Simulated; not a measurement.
**Two states of CoCu2SnSe3**

```yaml
crystal:
  lattice:
    - [-0.00996, 5.57950, 0.00545]
    - [5.68280, -0.00996, -0.05469]
    - [2.89101, 2.77933, -5.61561]
  atoms:
    - { symbol: Co, position: [0.99161, 0.01577, 0.99705] }
    - { symbol: Se, position: [0.60694, 0.08397, 0.27314] }
    - { symbol: Se, position: [0.86947, 0.89724, 0.72174] }
    - { symbol: Se, position: [0.13119, 0.63440, 0.24918] }
    - { symbol: Sn, position: [0.50015, 0.49838, 0.01481] }
    - { symbol: Cu, position: [0.76284, 0.27896, 0.50299] }
    - { symbol: Cu, position: [0.24920, 0.74969, 0.49801] }
```

Method: PBE, with U_eff = 4.44 eV on Co d, U_eff = 1.86 eV on Cu d (all-electron-ortho-atomic projectors); PAW, plane waves to 420 eV, 4×4×3 Γ-centred mesh, fermi-dirac occupations (width 0.1 eV), atoms fixed.

State A: Co1 up (collinear spin). State B: no moments (no spin polarisation).

**Question.** Compare the two self-consistent states.

**Answer.** State A is lower by 306.3 meV an atom at zero smearing; in free energy at this smearing B lies +305.8 meV an atom from A.

```tsv
state	free energy (meV/atom)	largest moment in a small sphere (μB)	net moment (μB/cell)	gap on mesh (eV)	pressure (GPa)	largest force (eV/Å)
A	0.0	1.86	2.14	metal	3.7	2.37
B	305.8	0.00	0.00	metal	2.9	2.57
```

Origin: a cell with a point defect, so it need not be a known compound. Caveats: the k mesh is coarse if the cell is a metal; atoms or cell far from equilibrium; odd electron count without spin polarisation, so a magnetic state may lie lower.

Run times: of two timed runs behind this (inputs of 7 atoms), the shorter took 1.9 min of wall time and the longer 3.2 min, on one thread (processor not recorded). The program was a development build.
